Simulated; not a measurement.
**Is this CaBr₂ structure a true minimum?**

The cell was found from a structure generator's guess, not taken from experiment.

The calculation used DFT PBE, scalar-relativistic, plane waves, PAW. Cutoff 420 eV; k points 6×6×4 on the computed 9-atom cell (Γ-centred); Gaussian smearing, width 0.02 eV; no spin polarisation.

The cell below (9 atoms, space group P-31m (No. 162)) is relaxed within its symmetry.

```cif
data_structure
_symmetry_space_group_name_H-M 'P 1'
_symmetry_Int_Tables_number 1
_cell_length_a 7.3021
_cell_length_b 7.3021
_cell_length_c 6.5083
_cell_angle_alpha 90.000
_cell_angle_beta 90.000
_cell_angle_gamma 120.000
_cell_volume 300.54
loop_
_atom_site_label
_atom_site_type_symbol
_atom_site_fract_x
_atom_site_fract_y
_atom_site_fract_z
_atom_site_occupancy
Ca1 Ca 0.33333 0.66667 0.00000 1
Ca2 Ca 0.66667 0.33333 0.00000 1
Ca3 Ca 0.00000 0.00000 0.50000 1
Br1 Br 0.33731 0.00000 0.24924 1
Br2 Br 0.00000 0.33731 0.24924 1
Br3 Br 0.66269 0.66269 0.24924 1
Br4 Br 0.00000 0.66269 0.75076 1
Br5 Br 0.66269 0.00000 0.75076 1
Br6 Br 0.33731 0.33731 0.75076 1
```

For the test it was strained at random (σ = 1.5 % a component), the atoms were moved at random (σ = 0.15 Å), and all was relaxed again on a coarse 2×3×3 mesh (in the run’s order of axes) with 0.10 eV smearing, with no symmetry imposed.

Q: What happens?

A: It returns, within 1 meV/atom of the unmoved cell on that mesh and with the same symmetry when read at 0.1 Å (P-1 at 0.01 Å, so small strains and shifts remain). So it is stable against the distortions that fit this cell and that this random move excites. Modes that don't fit the cell aren't tested. Another cell of CaBr2 relaxed alike, in Fd-3m, lies 29 meV/atom lower, so this cell isn't the stable form at this level.

Wall times, where recorded: PBE single point (9 atoms), 6.3 s; PBE cell relaxation (3 runs, 9 to 12 atoms), 36 to 78 s each. They ran on one thread of Arm Neoverse V1. Launch command: `dft run input.yaml --threads 1 --pin off --max-ram 2560MiB --backend cpu --events-out ev --progress --plain --runs-dir out`. Each time covers all that its run computed. The hosts were shared, so the times are rough. The program was a development build.
